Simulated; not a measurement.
All numbers below come from DFT PBE, scalar-relativistic, plane waves, PAW. All cells share a 420 eV cutoff and Γ-centred k meshes spaced at most about 0.3 Å⁻¹ (about 0.25 or finer for metals, 2π included). No spin polarisation.

These are static total energies at zero pressure.

Compare these two cells of HfGe₃, each relaxed at this level.

A.

```cif
data_structure
_symmetry_space_group_name_H-M 'Pm-3m'
_symmetry_Int_Tables_number 221
_cell_length_a 4.1921
_cell_length_b 4.1921
_cell_length_c 4.1921
_cell_angle_alpha 90.000
_cell_angle_beta 90.000
_cell_angle_gamma 90.000
_cell_volume 73.67
loop_
_atom_site_label
_atom_site_type_symbol
_atom_site_symmetry_multiplicity
_atom_site_Wyckoff_symbol
_atom_site_fract_x
_atom_site_fract_y
_atom_site_fract_z
_atom_site_occupancy
Hf1 Hf 1 a 0.00000 0.00000 0.00000 1
Ge1 Ge 3 c 0.00000 0.50000 0.50000 1
```

B.

```cif
data_structure
_symmetry_space_group_name_H-M 'Pmmn:1'
_symmetry_Int_Tables_number 59
_cell_length_a 5.1523
_cell_length_b 5.5751
_cell_length_c 5.1328
_cell_angle_alpha 90.000
_cell_angle_beta 90.000
_cell_angle_gamma 90.000
_cell_volume 147.44
loop_
_atom_site_label
_atom_site_type_symbol
_atom_site_symmetry_multiplicity
_atom_site_Wyckoff_symbol
_atom_site_fract_x
_atom_site_fract_y
_atom_site_fract_z
_atom_site_occupancy
Hf1 Hf 2 a 0.00000 0.00000 0.61052 1
Ge1 Ge 4 e 0.00000 0.26241 0.11821 1
Ge2 Ge 2 b 0.50000 0.00000 0.38682 1
```

**Question.** Which form is favoured at zero pressure, and by what margin per atom?

**Answer.** B is lower, by 104 meV/atom. A has the Cu3Au (L1_2) type, space group Pm-3m (No. 221), 18.4 Å³/atom and no gap on its mesh; B has Hf and Ge ordered on hcp sites, space group Pmmn (No. 59), 18.4 Å³/atom and no gap. In A, Hf is surrounded by 12 Ge at 2.96 Å; Ge has 4 Hf at 2.96 Å and 8 Ge at 2.96 Å. In B, Hf has 8 Ge at 2.79–2.99 Å and 4 Ge at 3.21 Å; around Ge on a site of symmetry m lie 1 Ge at 2.65 Å, 5 Ge at 2.85–2.93 Å, 2 Hf at 2.92–2.99 Å, 2 Hf at 3.21 Å and 2 Ge at 3.27 Å; around Ge on a site of symmetry mm2 lie 4 Hf at 2.79–2.82 Å, 4 Ge at 2.87–2.91 Å and 4 Ge at 3.27 Å. Both come from invented guesses.

Spin–orbit coupling, which can matter for Hf, is left out. Cells relaxed within their symmetry can be saddle points.
